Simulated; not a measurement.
# SnPb3S4 (Cm) at 2 levels of theory

One geometry, relaxed with PBE; plane waves with PAW potentials, scalar-relativistic. No spin polarisation. Gaps are the least over mesh and band path; pressure is positive in compression.

```cif
data_structure
_symmetry_space_group_name_H-M 'Cm'
_symmetry_Int_Tables_number 8
_cell_length_a 8.4802
_cell_length_b 8.4905
_cell_length_c 7.3387
_cell_angle_alpha 90.000
_cell_angle_beta 125.242
_cell_angle_gamma 90.000
_cell_volume 431.54
loop_
_atom_site_label
_atom_site_type_symbol
_atom_site_symmetry_multiplicity
_atom_site_Wyckoff_symbol
_atom_site_fract_x
_atom_site_fract_y
_atom_site_fract_z
_atom_site_occupancy
Sn1 Sn 2 a 0.02202 0.00000 0.01241 1
Pb1 Pb 2 a 0.51032 0.00000 0.00925 1
Pb2 Pb 4 b 0.50539 0.74904 0.50285 1
S1 S 2 a 0.23996 0.00000 0.48053 1
S2 S 2 a 0.74634 0.00000 0.48847 1
S3 S 4 b 0.23537 0.23353 0.00176 1
```

```csv
level,cutoff (eV),k mesh,gap (eV),pressure (GPa)
PBE,420,8×8×6,0.07,0.0
```

What comes out on the same cell with PBEsol?

```
 level  cutoff (eV)  k mesh  gap (eV)  pressure (GPa)
PBEsol          420   8×8×6      0.02            -2.8
```

Spin-orbit coupling matters for the bands of heavy elements and is left out.

The cell was found from a structure generator's guess, not taken from experiment.

Wall time of the runs with 8 atoms in the input, where recorded: PBE single point, 3.4 min; PBEsol single point, 3.8 min; PBE cell relaxation, 4.1 min. They ran on one thread of AMD EPYC 9R45 (Zen 5). The times give a sense of scale, and aren't a controlled comparison. The hosts were shared, and the program was a development build.
